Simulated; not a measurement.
Input file of a DFT run on GdTe with the program:

```yaml
crystal:
  lattice:
    - [0.0, 3.108358166, 3.108358166]
    - [3.108358166, 0.0, 3.108358166]
    - [3.108358166, 3.108358166, 0.0]
  atoms:
    - { symbol: Gd, position: [0.5, 0.5, 0.5], spin: 7.44 }
    - { symbol: Te, position: [0.0, 0.0, 0.0] }
basis:
  ecutwfc: 420
  ecutrho_ratio: 4
kpoints:
  mp_grid: { grid: [10, 10, 10] }
hamiltonian:
  xc: pbesol
scf:
  occupations: { method: gaussian, width: 0.05 }
output:
  forces: true
  stress: true
  eigenvalues: true
  populations: true
magnetization:
  spin_polarized: true
```

Launched as:
```sh
dft run input.yaml --threads 4 --pin off --max-ram 8192MiB --backend cpu --events-out ev --progress --plain --runs-dir out
```

The cell was built from a prototype; rock salt is the usual structure of such lanthanide and actinide compounds.

Q: What will the run give?

A: Pressure -1.9 GPa, gap on the mesh zero (metallic), site spin moments Gd 6.77 μB (PBEsol, scalar-relativistic).

Q: About how long does the run take on 4 threads of AMD EPYC 9R45 96-Core Processor (Zen 5), with other jobs on the host, and how much memory does it need?

A: About 1.5 s, with a peak of 0.55 GiB.

Output, machine lines left out:

```
Gd: projections on atomic orbitals take those of the free atom [Kr 4d10] 4f7 5s2 5p6 5d1 6s2, of charge +0.00 (hamiltonian.pseudopotentials.projection_atoms); the dataset's partial waves leave at most 2.5e-4 of an orbital's norm unspanned inside its sphere
Pseudopotentials: kind: paw
Pseudopotential: Gd, paw, valence charge 18, recommended cutoff 420 eV (normal), Gd.paw
Pseudopotential: Te, paw, valence charge 16, recommended cutoff 420 eV (normal), Te.paw
Crystal: 2 atoms, lattice volume = 60.065 Å³
Basis set: ecut = 420 eV, 1211 PW (Γ), exchange–correlation on 60×60×60 points (8 copies of the dense FFT grid, shifted against one another)
Bands: 25, of which v1, the nominal top of the filled ones, is band 17 counted from 1 (16 counted from 0)
Symmetry: 48 space group operations
Space group: Fm-3m (ITA 225), of the structure as read, at distance tolerance 3.9e-5 Å
Magnetic group: BNS 225.116 (UNI 1618), of the structure as read, at distance tolerance 3.9e-5 Å
k-points: 47 of 1000
Initial density: superposition of atomic densities (chi_scale 0.1, normalization cell, long waves kept (reshape's long-wave potential 0.00 eV rms))
Starting moments: Σ|m| = 7.44 μB on 1 of 2 sites
Initial wavefunctions: pseudopotential atomic-orbital guess
Functional: x = pbesol(κ = 0.804, μ = 0.12346), c = pbesol(β = 0.046)
```

SCF trace (energy estimate counted from the last row):
```
iteration   ΔE (eV)  density residual (eV)  M (μB)
        1    -0.829                 2.97e0   6.770
        2    -0.313                 1.15e0   6.747
        3    -0.008                1.90e-1   6.724
        4     0.046                8.02e-3   6.722
        5     0.014                4.66e-3   6.734
        6   2.8e-04                6.09e-4   6.770
        7  -6.0e-06                6.61e-5   6.768
        8     0.000                7.90e-6   6.768
        9     0.000                2.26e-7   6.768
       10     0.000                1.62e-8   6.768
       11     0.000                1.17e-8   6.768
```

```
SCF 1 converged in 11 iterations: F = -16132.407633 eV  dr2 = 1.17e-8
SCF converged after 11 iterations
Magnetization: 6.7679 μB (20.3840 up, 13.6160 down)
Absolute magnetization: 6.8757 μB (∫|ρ↑−ρ↓|, with the PAW one-centre terms)
Per-site moments (μB) at R_I (Å): [(6.76986, 1.28220), (-0.03622, 1.28220)]
Free energy (F): -16132.407633 eV
E sigma→0 (E₀):  -16132.405559 eV
Entropy (-TS):   -0.004149 eV (-2.075 meV/atom)
Fermi energy:    12.784004 eV
--- Forces (eV/Å), atoms counted from 1 ---
  atom   1  Gd     0.00000000     0.00000000     0.00000000
  atom   2  Te     0.00000000     0.00000000     0.00000000
--- Stress (GPa, compression-positive) ---
       -1.852417       0.000000       0.000000
        0.000000      -1.852417       0.000000
        0.000000       0.000000      -1.852417
  P = ⅓ Tr σ = -1.8524 GPa (-18.524 kbar)
--- Löwdin populations: 2 sites ---
  site symbol       q [e]    m [muB]
     0     Gd     17.8688     6.8301
     1     Te     16.0498    -0.0441
```

Without a U the 4f levels of Gd lie too near the Fermi level, so their share of the states there, and what hangs on it, is overstated. For elements this heavy, spin–orbit coupling would shift levels and gaps; it isn't included here. Site moments are of spin, integrated over atomic spheres. Only parallel moments were tried, so the real magnetic order may be another.
